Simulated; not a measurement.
**Structure optimisation: manganese, A15**

Level of theory: DFT, r2SCAN, plane waves (500 eV) with PAW, scalar-relativistic. (PAW data from PBE, frozen cores regenerated.)

k-point mesh 6×6×6, Fermi-Dirac smearing 0.1 eV, no spin polarisation. Cell and atoms relax.

Starting structure:

```yaml
crystal:
  lattice:
    - [4.5467736727, 0.0, 0.0]
    - [0.0, 4.5467736727, 0.0]
    - [0.0, 0.0, 4.5467736727]
  atoms:
    - { symbol: Mn, position: [0.0, 0.0, 0.0] }
    - { symbol: Mn, position: [0.5, 0.5, 0.5] }
    - { symbol: Mn, position: [0.25, 0.0, 0.5] }
    - { symbol: Mn, position: [0.75, 0.0, 0.5] }
    - { symbol: Mn, position: [0.5, 0.25, 0.0] }
    - { symbol: Mn, position: [0.5, 0.75, 0.0] }
    - { symbol: Mn, position: [0.0, 0.5, 0.25] }
    - { symbol: Mn, position: [0.0, 0.5, 0.75] }
hamiltonian:
  xc: r2scan
  pseudopotentials:
    kind: paw
    paw:
      Mn: "pseudopotentials/Mn.paw"
basis:
  ecutwfc: 500
  fft_grid_basis: typed
kpoints:
  mp_grid: { grid: [6, 6, 6], shift: [0, 0, 0] }
magnetization:
  spin_polarized: false
scf:
  occupations: { method: fermi_dirac, width: 0.1 }
relax:
  max_steps: 60
  f_tol: 0.01
  cell: {}
```

What cell does the relaxation end in?

Pm-3n with a = 4.379 Å; 10.50 Å³ per atom against 11.75 at the start (-10.7 %).

How much energy does the relaxation gain?

116.7 meV per atom.

Spin polarisation is off here; a magnetic state may lie lower.

Cost: the r2SCAN relaxation behind this (8 atoms in its input) needed 1.8 min (wall time) on 2 threads (processor not recorded). The program was a development build.
